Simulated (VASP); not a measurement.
# How tight must the plane-wave cutoff be for the relaxed volume? 30 cells without C, N, O, F or a transition metal (metals), LDA and GGA

For each cell VASP ran the same input with cutoff after cutoff, all else unchanged (relaxations of the cell). The setting counts as enough when it and every tighter one agree with the tightest run within the tolerance. The cells are grouped by the elements that mostly set the cutoff.

| Tolerance on the relaxed volume | Enough for 50 % of the cells | for 80 % | for 95 % | Cells that need more than was run |
|---|---|---|---|---|
| 1 % | 360 | 430 | 750 | 0 |
| 0.2 % | 420 | 580 | 880 | 1 |
| 0.05 % | more than was run | more than was run | more than was run | 20 |

Half of the cells need no more than 420 eV for 0.2 %, and 580 eV serves four in five of them. The loosest value that serves takes 50 % of the time of the tightest one (median). The series run from about 240 to 650 eV (medians), so a need looser than that wouldn't show.

Some of the cells, for 0.2 %:

| Cell | Functional | ENCUT (eV) | Time (s) |
|---|---|---|---|
| Al (Fm-3m) | PBE | 240 | 4.4 |
| Ba (Im-3m) | LDA | 490 | 80 |
| Cs (C2/m) | PBE | 460 | 84 |
| Ga (I4/mmm) | RPBE | 600 | 134 |
| Li (P2_13) | RPBE | 880 | 133 |
| Lu (P6_3/mmc) | LDA | 380 | 80 |
| Mg (Fm-3m) | LDA | 200 | 3.3 |
| Na (Im-3m) | LDA | 550 | 34 |
| Pb (Fm-3m) | PBEsol | 420 | 16 |
| Sn (Fd-3m) | PBEsol | 420 | 19 |
| Sr (Fm-3m) | PBE | 480 | 35 |
| Tl (P6_3/mmc) | PBEsol | 410 | 72 |

Limits: the tightest run is taken as exact; cells hold 12 atoms at most, and times are from shared hosts.

Hardware used for the timed runs behind this: 1 to 2 MPI ranks of various AMD EPYC and Intel Xeon processors. The machines were shared with other jobs.
